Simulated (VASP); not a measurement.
# H₃O₂: training a force field on the fly along a reaction coordinate

H₃O₂, molecule in box, 5 atoms in the cell. PBE, machine-learned force field trained on the fly; PAW potentials O, H (PBE set).

## Input

INCAR.step1:
```
PREC     = Normal         # precision mode
ENCUT    = 400            # plane-wave cutoff, eV
EDIFF    = 1E-5           # SCF threshold, eV
LREAL    = False          # projectors in reciprocal space
ALGO     = Fast           # electronic algorithm
NELMIN   = 4            
NELM     = 100            # most SCF steps
ISYM     = 0            
ISMEAR   = 0              # smearing method
SIGMA    = 0.05           # smearing width, eV
LWAVE    = False          # write WAVECAR
LCHARG   = False          # write CHGCAR
NELECT   = 16.0         
IBRION   = 0              # ionic algorithm
ISIF     = 2              # what is computed and relaxed
TEBEG    = 300          
POTIM    = 0.5            # step
RANDOM_SEED= 961756 0 0   
MDALGO   = 1            
ANDERSEN_PROB= 0.1          
NSW      = 160            # ionic steps
INCREM   = 0.0          
ML_LMLFF = True         
ML_MODE  = train        
ML_CTIFOR= 1E-6         
ML_WTSIF = 1E-10        
ML_NMDINT= 1            
ML_ICRITERIA= 0             
```

INCAR.step2, as INCAR.step1 but for:
```
- TEBEG = 300
- RANDOM_SEED = 961756 0 0
- NSW = 160
- INCREM = 0.0
- ML_CTIFOR = 1E-6
- ML_NMDINT = 1
- ML_ICRITERIA = 0
+ TEBEG = 390
+ RANDOM_SEED = 189366 0 0
+ NSW = 4000
+ INCREM = 0.00028
+ ML_CTIFOR = 0.02
+ ML_NMDINT = 2
```

INCAR.step3, as INCAR.step2 but for:
```
- RANDOM_SEED = 189366 0 0
- INCREM = 0.00028
+ RANDOM_SEED = 57645 0 0
+ INCREM = -0.00028
```

INCAR.step4:
```
PREC     = Normal         # precision mode
ENCUT    = 400            # plane-wave cutoff, eV
EDIFF    = 1E-5           # SCF threshold, eV
LREAL    = False          # projectors in reciprocal space
ALGO     = Fast           # electronic algorithm
NELMIN   = 4            
NELM     = 100            # most SCF steps
ISYM     = 0            
ISMEAR   = 0              # smearing method
SIGMA    = 0.05           # smearing width, eV
LWAVE    = False          # write WAVECAR
LCHARG   = False          # write CHGCAR
NELECT   = 16.0         
ML_LMLFF = True         
ML_MODE  = refit        
ML_WTSIF = 1E-10         
```

INCAR.step5:
```
PREC     = Normal         # precision mode
ENCUT    = 400            # plane-wave cutoff, eV
ISYM     = 0            
ISMEAR   = 0              # smearing method
SIGMA    = 0.05           # smearing width, eV
LWAVE    = False          # write WAVECAR
LCHARG   = False          # write CHGCAR
ML_LMLFF = True         
ML_MODE  = run          
NWRITE   = 0            
IBRION   = 0              # ionic algorithm
ISIF     = 2              # what is computed and relaxed
TEBEG    = 300          
POTIM    = 0.5            # step
RANDOM_SEED= 272521 0 0   
MDALGO   = 1            
ANDERSEN_PROB= 0.01         
NSW      = 3600           # ionic steps
ML_OUTBLOCK= 10           
LBLUEOUT = True         
INCREM   = 0.00031111111 
```

INCAR.step6:
```
PREC     = Normal         # precision mode
ENCUT    = 400            # plane-wave cutoff, eV
ISYM     = 0            
ISMEAR   = 0              # smearing method
SIGMA    = 0.05           # smearing width, eV
LWAVE    = False          # write WAVECAR
LCHARG   = False          # write CHGCAR
ML_LMLFF = True         
ML_MODE  = run          
NWRITE   = 2            
IBRION   = -1             # ionic algorithm
NSW      = 0              # ionic steps
```

INCAR.step7:
```
PREC     = Normal         # precision mode
ENCUT    = 400            # plane-wave cutoff, eV
EDIFF    = 1E-5           # SCF threshold, eV
LREAL    = False          # projectors in reciprocal space
ALGO     = Fast           # electronic algorithm
NELMIN   = 4            
NELM     = 100            # most SCF steps
ISYM     = 0            
ISMEAR   = 0              # smearing method
SIGMA    = 0.05           # smearing width, eV
LWAVE    = False          # write WAVECAR
LCHARG   = False          # write CHGCAR
NELECT   = 16.0          
```

KPOINTS:
```
k-points
0
Gamma
  1 1 1
```

ICONST:
```
R 3 1 0
R 3 2 0
S 1.0 -1.0 0
```

POSCAR.step1:
```
H3O2
1.0
    9.0000000000      0.0000000000      0.0000000000
    0.0000000000      8.0000000000      0.0000000000
    0.0000000000      0.0000000000      8.0000000000
O H
2 3
Direct
    0.3611111100      0.4403198300      0.4483154600
    0.6388888900      0.4403198300      0.4483154600
    0.4688888900      0.4403198300      0.4483154600
    0.3366164400      0.5596801700      0.4483154600
    0.6633835600      0.5000000000      0.5516845400
```

POSCAR.step6:
```
H3O2
   1.00000000000000
     9.0000000000000000    0.0000000000000000    0.0000000000000000
     0.0000000000000000    8.0000000000000000    0.0000000000000000
     0.0000000000000000    0.0000000000000000    8.0000000000000000
  O               H
     2     3
Direct
  0.3743750200    0.3707153200    0.3957233900
  0.6265622100    0.5131820700    0.5064011400
  0.4852359300    0.4216315700    0.4315923700
  0.3175431200    0.4130640200    0.4913262300
  0.6511142400    0.6131806200    0.4374990200
```

POSCAR.step8:
```
H3O2
   1.00000000000000
     9.0000000000000000    0.0000000000000000    0.0000000000000000
     0.0000000000000000    8.0000000000000000    0.0000000000000000
     0.0000000000000000    0.0000000000000000    8.0000000000000000
  O               H
     2     3
Direct
  0.3764693700    0.3726291900    0.4359039400
  0.6204968100    0.5200989900    0.4588525100
  0.5059382000    0.4319469900    0.4396580500
  0.3360342200    0.4419582100    0.5273583200
  0.6754576900    0.4326785400    0.5112905400
```

Commands (each step's output is kept before the next begins):
```
cat potpaw_PBE.64/O/POTCAR potpaw_PBE.64/H/POTCAR > POTCAR
cp INCAR.step1 INCAR
cp POSCAR.step1 POSCAR
mpirun -np 4 vasp_gam > vasp.out
cp ML_ABN ../ML_AB
cp CONTCAR POSCAR
cp ../ML_AB ML_AB
cp INCAR.step2 INCAR
mpirun -np 4 vasp_gam > vasp.out
cp ML_ABN ../ML_AB
cp CONTCAR POSCAR
cp ../ML_AB ML_AB
cp INCAR.step3 INCAR
mpirun -np 4 vasp_gam > vasp.out
cp ML_ABN ../ML_AB
cp ML_FFN ../ML_FF.bayes
cp CONTCAR POSCAR
cp ../ML_AB ML_AB
cp INCAR.step4 INCAR
mpirun -np 4 vasp_gam > vasp.out
cp ML_FFN ../ML_FF
cp ../ML_FF ML_FF
cp INCAR.step5 INCAR
mpirun -np 4 vasp_gam > vasp.out
cp XDATCAR ../XDATCAR.path
# POSCAR: frame 29 of ../XDATCAR.path
cp INCAR.step6 INCAR
cp POSCAR.step6 POSCAR
mpirun -np 4 vasp_gam > vasp.out
rm ML_AB
# POSCAR: frame 29 of ../XDATCAR.path
cp INCAR.step7 INCAR
mpirun -np 4 vasp_gam > vasp.out
# POSCAR: frame 180 of ../XDATCAR.path
cp INCAR.step6 INCAR
cp POSCAR.step8 POSCAR
mpirun -np 4 vasp_gam > vasp.out
# POSCAR: frame 180 of ../XDATCAR.path
cp INCAR.step7 INCAR
mpirun -np 4 vasp_gam > vasp.out
```

## Result

- Force error of the fit (eV/Å): 0.004
- Energy error of the fit (eV/atom): 0.0001
- DFT steps: 998

The training runs are MD at 300 to 390 K, 4.1 ps in all.

Reaction coordinate: H3 from O1 to O2 (difference of the two bonds).

Between a frame near the start and one halfway, the force field gives -0.030 eV and DFT -0.029 eV.

ICONST:
```
R 3 1 0
R 3 2 0
S 1.0 -1.0 0
```

ML_LOGFILE.step1:
```
# STATUS This line describes the overall status of each step.
# STATUS
# STATUS nstep ..... MD time step or input structure counter
# STATUS state ..... One-word description of step action
# STATUS             - "accurate"  (1) : Errors are low, force field is used
# STATUS             - "threshold" (2) : Errors exceeded threshold, structure is sampled from ab initio
# STATUS             - "learning"  (3) : Stored configurations are used for training force field
# STATUS             - "critical"  (4) : Errors are high, ab initio sampling and learning is enforced
# STATUS             - "predict"   (5) : Force field is used in prediction mode only, no error checking
# STATUS             - "predfast"  (6) : Prediction mode only, no error checking, no error estimates
# STATUS             - "interval"  (7) : Errors exceeded threshold, but too close to last sampling (ML_NMDINT)
# STATUS is ........ Integer representation of above one-word description (integer in parenthesis)
# STATUS doabin .... Perform ab initio calculation (T/F)
# STATUS iff ....... Force field available (T/F, False after startup hints to possible convergence problems)
[... 34 lines left out ...]
BEEF                  157   7.67769451E-06   6.07351033E-03   2.84055624E-03   1.00000000E-06   7.77903094E-02   3.29390526E-02
BEEF                  158   7.71041229E-06   6.12107732E-03   2.87736651E-03   1.00000000E-06   8.23673147E-02   3.48668969E-02
BEEF                  159   7.97540856E-06   6.31329062E-03   2.98617836E-03   1.00000000E-06   8.50980284E-02   3.60436412E-02
BEEF                  160   7.88769004E-06   6.16832879E-03   2.96028468E-03   1.00000000E-06   8.43601189E-02   3.57377665E-02
ERR                   157   6.97459349E-05   1.30893507E-02   3.41271094E+00
ERR                   158   7.24594497E-05   1.30665985E-02   3.35098214E+00
ERR                   159   7.48989735E-05   1.33587104E-02   3.33804862E+00
ERR                   160   7.60516231E-05   1.30328073E-02   3.31991802E+00
```

ML_LOGFILE.step2:
```
# STATUS This line describes the overall status of each step.
# STATUS
# STATUS nstep ..... MD time step or input structure counter
# STATUS state ..... One-word description of step action
# STATUS             - "accurate"  (1) : Errors are low, force field is used
# STATUS             - "threshold" (2) : Errors exceeded threshold, structure is sampled from ab initio
# STATUS             - "learning"  (3) : Stored configurations are used for training force field
# STATUS             - "critical"  (4) : Errors are high, ab initio sampling and learning is enforced
# STATUS             - "predict"   (5) : Force field is used in prediction mode only, no error checking
# STATUS             - "predfast"  (6) : Prediction mode only, no error checking, no error estimates
# STATUS             - "interval"  (7) : Errors exceeded threshold, but too close to last sampling (ML_NMDINT)
# STATUS is ........ Integer representation of above one-word description (integer in parenthesis)
# STATUS doabin .... Perform ab initio calculation (T/F)
# STATUS iff ....... Force field available (T/F, False after startup hints to possible convergence problems)
[... 34 lines left out ...]
BEEF                 3997   2.17595678E-05   8.06409833E-03   4.19906469E-03   8.06737013E-03   7.22314435E-02   3.93990361E-02
BEEF                 3998   2.43069325E-05   9.09081143E-03   4.64643100E-03   8.06737013E-03   7.63687934E-02   4.17198787E-02
BEEF                 3999   2.70038222E-05   1.02519338E-02   5.12013001E-03   8.06737013E-03   8.01182203E-02   4.38724837E-02
BEEF                 4000   2.09125978E-05   8.88755848E-03   4.50645341E-03   8.16630121E-03   7.45098408E-02   4.15315664E-02
ERR                  3958   2.20678010E-04   2.21655902E-02   3.48235893E+00
ERR                  3968   2.20751937E-04   2.21273388E-02   3.47856598E+00
ERR                  3992   2.21145145E-04   2.23581690E-02   3.47829092E+00
ERR                  4000   2.21134265E-04   2.24306138E-02   3.46389336E+00
```

ML_LOGFILE.step3:
```
# STATUS This line describes the overall status of each step.
# STATUS
# STATUS nstep ..... MD time step or input structure counter
# STATUS state ..... One-word description of step action
# STATUS             - "accurate"  (1) : Errors are low, force field is used
# STATUS             - "threshold" (2) : Errors exceeded threshold, structure is sampled from ab initio
# STATUS             - "learning"  (3) : Stored configurations are used for training force field
# STATUS             - "critical"  (4) : Errors are high, ab initio sampling and learning is enforced
# STATUS             - "predict"   (5) : Force field is used in prediction mode only, no error checking
# STATUS             - "predfast"  (6) : Prediction mode only, no error checking, no error estimates
# STATUS             - "interval"  (7) : Errors exceeded threshold, but too close to last sampling (ML_NMDINT)
# STATUS is ........ Integer representation of above one-word description (integer in parenthesis)
# STATUS doabin .... Perform ab initio calculation (T/F)
# STATUS iff ....... Force field available (T/F, False after startup hints to possible convergence problems)
[... 34 lines left out ...]
BEEF                 3997   2.62367667E-05   6.87702355E-03   3.35457226E-03   2.00000000E-02   6.26068524E-02   3.45690539E-02
BEEF                 3998   2.61981607E-05   7.38513764E-03   3.57517943E-03   2.00000000E-02   6.09860723E-02   3.38412766E-02
BEEF                 3999   2.63960836E-05   7.53781229E-03   3.75371522E-03   2.00000000E-02   6.02714718E-02   3.35578183E-02
BEEF                 4000   2.68374317E-05   7.65319480E-03   3.91447617E-03   2.00000000E-02   6.02365845E-02   3.35861978E-02
ERR                  3624   2.39073303E-04   2.27080346E-02   3.43626068E+00
ERR                  3661   2.45674781E-04   2.27573546E-02   3.41334478E+00
ERR                  3813   2.42890082E-04   2.28103044E-02   3.36644312E+00
ERR                  4000   2.46359573E-04   2.27069178E-02   3.37956756E+00
```

ML_LOGFILE.step4:
```
# STATUS This line describes the overall status of each step.
# STATUS
# STATUS nstep ..... MD time step or input structure counter
# STATUS state ..... One-word description of step action
# STATUS             - "accurate"  (1) : Errors are low, force field is used
# STATUS             - "threshold" (2) : Errors exceeded threshold, structure is sampled from ab initio
# STATUS             - "learning"  (3) : Stored configurations are used for training force field
# STATUS             - "critical"  (4) : Errors are high, ab initio sampling and learning is enforced
# STATUS             - "predict"   (5) : Force field is used in prediction mode only, no error checking
# STATUS             - "predfast"  (6) : Prediction mode only, no error checking, no error estimates
# STATUS             - "interval"  (7) : Errors exceeded threshold, but too close to last sampling (ML_NMDINT)
# STATUS is ........ Integer representation of above one-word description (integer in parenthesis)
# STATUS doabin .... Perform ab initio calculation (T/F)
# STATUS iff ....... Force field available (T/F, False after startup hints to possible convergence problems)
[... 19 lines left out ...]
# BEEF bee_max_stress ... Bayesian error estimate of stresses (max) (kB)
# BEEF bee_ave_stress ... Bayesian error estimate of stresses (average) (kB)
# BEEF              nstep       bee_energy    bee_max_force    bee_ave_force        threshold   bee_max_stress   bee_ave_stress
# BEEF                  2                3                4                5                6                7                8
# SPRSC This line shows the results of sparsification regarding the number
# SPRSC of reference structures and local reference configurations.
# SPRSC
STATUS                  0  learning  3      T      F         0         0
STATUS                  1  accurate  1      F      T         1         1
SPRSC                   0       997       997 O        327       327 H        590       590
ERR                     0   7.00486057E-05   4.40716582E-03   3.40957136E+00
```

Limits: the nuclei move classically; the cell's charge of -1 is balanced by a uniform background.

VASP 6.6.1 took 1584 s on 4 cores (AMD EPYC 7R13 (Zen 3)), a shared host.
